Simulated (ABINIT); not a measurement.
CuO:

```xyz
2
Lattice="2.5526 0.0000 0.0000 0.0000 2.5526 0.0000 0.0000 0.0000 2.5526" Properties=species:S:1:pos:R:3 pbc="T T T"
Cu    0.0000    0.0000    0.0000
O     1.2763    1.2763    1.2763
```

Measurements of this composition are mostly on another form, of space group No. 15.

* Program: ABINIT 10.8.3 (patched build)
* Task: single point
* Functional: PBE
* Potentials or basis: JTH PAW PBE v2.0
* Cutoff: 707 eV
* k mesh: 10 × 10 × 10
* Occupations: fermi-dirac, width 0.05 eV
* Spin: no spin polarisation

On this cell: pressure 20.5 GPa; largest force zero by symmetry; band gap on the k mesh none (metal or under the smearing width).

The same run follows on a disturbed copy (atoms moved at random, drawn with an rms of 0.05 Å):

```
Cu O
1.0
     2.55255    0.00000    0.00000
     0.00000    2.55255    0.00000
     0.00000    0.00000    2.55255
Cu O
1 1
Direct
  0.01289 0.00275 0.99633
  0.48376 0.50227 0.50036
```

What does the disturbed cell give?

The energy (extrapolated to zero smearing) moves by +3.5 meV/atom; pressure 21.0 GPa; largest force 0.181 eV/Å; band gap on the k mesh none (metal or under the smearing width).

Forces on the atoms (eV/Å):
```
Cu  -0.180  0.000  0.025
O    0.180  0.000 -0.025
```

Stress tensor (GPa, compression positive):
```
20.93  0.00 -0.04
 0.00 21.10  0.00
-0.04  0.00 21.09
```

Caveats: an odd number of electrons without spin polarisation forces a metal; a magnetic or distorted state may lie lower; the run has no spin polarisation; semilocal functionals often make such compounds metallic where correlation or magnetic order opens a gap, which also shifts bond lengths; so large a pressure means that the cell lies far from this level's equilibrium, or that cutoff or potentials fall short (some runs).

Of two timed runs behind this (PBE single point; inputs of 2 atoms), the shorter took 12 s of wall time and the longer 55 s, on 4 MPI ranks of Arm Neoverse V1. Launch command: `mpirun --bind-to none -np 4 abinit run.abi > log 2>&1`. The hosts were shared with other jobs.
